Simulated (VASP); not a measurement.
Set up this calculation in VASP 6.6.1, as the native input.

```
Task                    : density of states
Functional              : PBE
Potentials or basis     : VASP PAW PBE potentials, release 64 (Zn, Sn_d, N)
Cutoff                  : 520 eV
k mesh                  : 10 × 10 × 6
Occupations             : gaussian, width 0.1 eV
Spin                    : no spin polarisation
k mesh for the DOS      : 15 × 15 × 9
Occupations for the DOS : tetrahedron
Further INCAR settings  : ALGO = Normal; EDIFF = 1e-06; NBANDS = 32
```

Crystal: Zn2SnN2.

```
CELL_PARAMETERS angstrom
3.51210 0.00000 0.00000
-1.75605 3.04157 0.00000
0.00000 0.00000 6.49234
ATOMIC_POSITIONS crystal
Zn 0.33333 0.66667 0.64150
Zn 0.66667 0.33333 0.35850
Sn 0.00000 0.00000 0.00000
N 0.66667 0.33333 0.71194
N 0.33333 0.66667 0.28806
```

The cell was built by a generator and needn't be a form met in nature.

One way to write it, as run:

POSCAR

```
Zn2SnN2                                 
1.0
    3.5121021906      0.0000000000     -0.0000000000
   -1.7560510953      3.0415697147      0.0000000000
   -0.0000000000      0.0000000000      6.4923408488
  Zn              Sn              N             
     2     1     2
Direct
     0.3333333300000021    0.6666666699999979    0.6414988953630720
     0.6666666699999979    0.3333333300000021    0.3585011046369280
     0.0000000000000000    1.0000000000000000    0.0000000000000000
     0.6666666699999979    0.3333333300000021    0.7119406369763879
     0.3333333300000021    0.6666666699999979    0.2880593630236121
```

INCAR.step1

```
ALGO = Normal
EDIFF = 1E-6
ENCUT = 520
GGA = PE
ISIF = 2
ISMEAR = 0
KPAR = 4
LASPH = True
LCHARG = True
LREAL = False
LWAVE = False
NBANDS = 32
NELM = 60
PREC = Accurate
SIGMA = 0.1
```

KPOINTS.step1

```
k-points
0
Gamma
  10 10 6
```

INCAR.step2

```
ALGO = Normal
EDIFF = 1E-6
ENCUT = 520
GGA = PE
ICHARG = 11
ISIF = 2
ISMEAR = -5
KPAR = 4
LASPH = True
LCHARG = False
LORBIT = 11
LREAL = False
LWAVE = False
NBANDS = 32
NEDOS = 1001
NELM = 60
PREC = Accurate
SIGMA = 0.1
```

KPOINTS.step2

```
k-points
0
Gamma
  15 15 9
```

Potentials or basis: VASP PAW PBE potentials, release 64 (Zn, Sn_d, N).

Command:

```sh
$ cat potpaw_PBE.64/Zn/POTCAR potpaw_PBE.64/Sn_d/POTCAR potpaw_PBE.64/N/POTCAR > POTCAR
$ cp INCAR.step1 INCAR
$ cp KPOINTS.step1 KPOINTS
$ mpirun -np 4 vasp_std > vasp.out
$ cp INCAR.step2 INCAR
$ cp KPOINTS.step2 KPOINTS
$ mpirun -np 4 vasp_std > vasp.out
```

It gave:

| Property | Result |
| --- | --- |
| Valence electrons inside the program's atomic spheres | Zn 10.83; Sn 12.05; N 3.57 |

It took 80 s on 4 MPI ranks on Intel(R) Xeon(R) Platinum 8559C (Emerald Rapids), on a shared host, peak memory 0.5 GiB a rank.
